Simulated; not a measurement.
## How settings move the G0W0 gap of BeTe (wurtzite)

BeTe in the wurtzite structure, relaxed with r2SCAN; one-shot G0W0 without spin-orbit coupling. Values at 0 K without nuclear motion; spin polarisation is off, and the phase may be a hypothetical one.

```cif
data_structure
_symmetry_space_group_name_H-M 'P6_3mc'
_symmetry_Int_Tables_number 186
_cell_length_a 3.9866
_cell_length_b 3.9866
_cell_length_c 6.5812
_cell_angle_alpha 90.000
_cell_angle_beta 90.000
_cell_angle_gamma 120.000
_cell_volume 90.58
loop_
_atom_site_label
_atom_site_type_symbol
_atom_site_symmetry_multiplicity
_atom_site_Wyckoff_symbol
_atom_site_fract_x
_atom_site_fract_y
_atom_site_fract_z
_atom_site_occupancy
Be1 Be 2 b 0.33333 0.66667 0.00073 1
Te1 Te 2 b 0.33333 0.66667 0.37427 1
```

Gaps are read over the mesh points alone. G0W0 values are finite-basis, finite-mesh values.

| start | potentials | frequency model | mesh | empty bands | screening cutoff (eV) | Kohn-Sham gap (eV) | G0W0 gap (eV) | rough cost |
| --- | --- | --- | --- | --- | --- | --- | --- | --- |
| PBE | PAW | contour deformation | 6×6×2 | 147 | 80 | 2.24 | 2.95 | 100 core-seconds |
| PBE | PAW | contour deformation | 6×6×2 | 340 | 140 | 2.24 | 3.10 | 8 core-minutes |
| PBE | PAW | contour deformation | 6×6×2 | 625 | 210 | 2.24 | 3.15 | 40 core-minutes |
| HSE06 | PAW | contour deformation | 6×6×2 | 340 | 140 | 2.92 | 3.38 | 12 core-minutes |
| LDA | PAW | contour deformation | 6×6×2 | 340 | 140 | 2.19 | 3.04 | 8 core-minutes |
| r2SCAN | PAW | contour deformation | 6×6×2 | 340 | 140 | 2.57 | 3.28 | 9 core-minutes |
| PBE | PAW | Godby-Needs pole | 6×6×2 | 340 | 140 | 2.24 | 3.05 | 10 core-minutes |
| PBE | PAW | contour deformation | 6×6×4 | 147 | 80 | 2.24 | 2.95 | 4 core-minutes |

The quasiparticle gap on this mesh is 3.15 eV (Γ to M), against 2.24 eV from PBE: +0.91 eV. Renormalisation factors Z lie between 0.75 and 0.80.

Raising bands and cutoff together moves the gap by +0.15 eV (80 to 140 eV), then +0.05 eV (140 to 210 eV); the last step is still large, so the basis limit isn't reached. Starting from HSE06 (2.92 eV against PBE's 2.24 eV) gives 3.38 eV, +0.28 eV from G0W0@PBE at the same screening cutoff. Starting from LDA (2.19 eV against PBE's 2.24 eV) gives 3.04 eV, -0.06 eV from G0W0@PBE at the same screening cutoff. Starting from r2SCAN (2.57 eV against PBE's 2.24 eV) gives 3.28 eV, +0.18 eV from G0W0@PBE at the same screening cutoff. The Godby-Needs plasmon pole differs from contour deformation by -0.05 eV. A 6×6×4 mesh in place of 6×6×2 changes the opening over PBE by 0.00 eV (the gap on the mesh by 0.00 eV). r2SCAN runs take a wave cutoff of 500 eV.

Hardware used for the timed runs behind this: 2 threads of Intel Xeon Platinum 8259CL (Skylake/Cascade Lake). The hosts were shared, and the program was a development build.
